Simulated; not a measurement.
# A free layer of MgO

One table from this session's results is given with a row withheld; the runs are named, their logs left out.

Program: an electronic-structure code. Level of theory: DFT PBE+D3(BJ), scalar-relativistic, plane waves, PAW. These are calculated values, not measurements.

## Starting point

The structure is trigonal, space group P3m1 (No. 156). The conventional cell has a = 3.513 Å, b = 3.513 Å, c = 28.000 Å, α = 90.00°, β = 90.00°, γ = 120.00°. Mg (site symmetry 3m) is surrounded by 3 O at 2.07 Å. Around O (site symmetry 3m) lie 3 Mg at 2.07 Å.

Structure file:

```cif
data_structure
_symmetry_space_group_name_H-M 'P3m1'
_symmetry_Int_Tables_number 156
_cell_length_a 3.5129
_cell_length_b 3.5129
_cell_length_c 28.0000
_cell_angle_alpha 90.000
_cell_angle_beta 90.000
_cell_angle_gamma 120.000
_cell_volume 299.24
loop_
_atom_site_label
_atom_site_type_symbol
_atom_site_symmetry_multiplicity
_atom_site_Wyckoff_symbol
_atom_site_fract_x
_atom_site_fract_y
_atom_site_fract_z
_atom_site_occupancy
Mg1 Mg 1 b 0.33333 0.66667 0.50739 1
O1 O 1 c 0.66667 0.33333 0.49261 1
```

Set-up of the first run:

Along c the cell is not periodic, so the sheet has no images above or below.

File input.yaml:

```yaml
crystal:
  lattice:
    - [3.5129064889, 0.0, 0.0]
    - [-1.7564532445, 3.0422662605, 0.0]
    - [0.0, 0.0, 28.0]
  atoms:
    - { symbol: Mg, position: [0.3333333333, 0.6666666667, 0.5073928571] }
    - { symbol: O, position: [0.6666666667, 0.3333333333, 0.4926071429] }
  periodic: [true, true, false]
basis:
  ecutwfc: 420
kpoints:
  mp_grid: { grid: [6, 6, 1] }
hamiltonian:
  xc: pbe
  dispersion: d3bj
scf:
  occupations: { method: gaussian, width: 0.1 }
output:
  forces: true
  stress: true
  eigenvalues: true
```

Among the steps run: Probe: one point at the start; Rough relaxation on the coarse mesh; Full relaxation; Bands, density of states and charges of the sheet; Biaxial strain: +2 %; -2 % Biaxial strain; Biaxial strain: +4 %; -4 % Biaxial strain; Biaxial strain: +7 %.

One table of the session follows, with a row left open; its other results are not shown here.

It belongs to the step «Response to biaxial strain». 

| strain (%) | energy (meV/cell) |
| --- | --- |
| -4 | 135.5 |
| -2 | 31.8 |
| 0 | 0.0 |
| +2 | ? |
| +4 | 106.5 |
| +7 | 299.8 |

Estimate the missing values for strain (%) = +2.

Worked estimate for «energy (meV/cell)». A straight line through the neighbours (0, 0.0) and (4, 106.5) gives 0.0 + (106.5 − 0.0) × (2 − 0) / (4 − 0) = 53.2; a parabola fitted to 4 rows on both sides gives 29.8.

**Answer.** energy (meV/cell): 28.2. In «energy (meV/cell)» the line misses by +25.0 and the parabola by +1.6.

To keep in mind: Atoms relax at each strain within the cell's symmetry; the sheet stays flat, and buckling was not tested. Warnings in the runs' records: stress scf threshold loose, structure snapped to symmetry.

Wall-clock times with 2 atoms in the input, where recorded: PBE+D3(BJ) relaxation (5 runs), 5.6 to 6.6 s each; PBE+D3(BJ) single point (2 runs), 7.9 to 41 s each; PBE+D3(BJ) cell relaxation (2 runs), 45 to 89 s each. They ran on one thread of Intel Xeon at 2.5 GHz (Skylake/Cascade Lake), where recorded. Launch command of the longest: `dft run input.yaml --threads 1 --pin off --max-ram 2560MiB --backend cpu --events-out ev --progress --plain --runs-dir out`. This isn't a like-for-like benchmark. Some hosts were shared, so the times are rough. The program was a development build.
